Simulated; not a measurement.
**IrO₂, a known structure type with other elements, at an estimated volume**

```
CELL_PARAMETERS angstrom
4.68517 0.00000 0.00000
0.00000 4.68517 0.00000
0.00000 0.00000 3.07980
ATOMIC_POSITIONS crystal
Ir 0.00000 0.00000 0.00000
Ir 0.50000 0.50000 0.50000
O 0.30400 0.30400 0.00000
O 0.69600 0.69600 0.00000
O 0.80400 0.19600 0.50000
O 0.19600 0.80400 0.50000
```

The numbers come from plane-wave PAW DFT: r2SCAN, collinear spin, 500 eV, 5×5×8 Γ-centred k points, gaussian occupations (width 0.015 eV). Nothing was relaxed.


Q: Metal or insulator?

A: It is a metal, with about 3.3 states/eV a cell as the mean within 0.25 eV of the Fermi level, mostly Ir d (55 %) and O p (43 %).

Q: Where is the largest force?

A: The largest is on O3 (and as large on other atoms): 0.06 eV/Å, components (0.04, 0.04, 0.00). It makes 180° with the line to a nearest neighbour, Ir1 at 2.01 Å, pointing away from it.

Q: How is the charge shared?

A: Bader charges in e: Ir +1.83, O -0.91. In the mean Ir gives up most and O takes most.

Q: What do density and ELF say about some of the short contacts?

A: Ir–O at 2.01 Å: least valence density 0.82 e/Å³ and ELF 0.23 there. Both are smooth PAW fields, read partly inside the augmentation spheres.

Origin: a known structure type with other elements, at an estimated volume, so it need not be a known compound. 

Run time: the run behind this (6 atoms in its input) took 2.3 min of wall time on one thread (processor not recorded). The program was a development build.
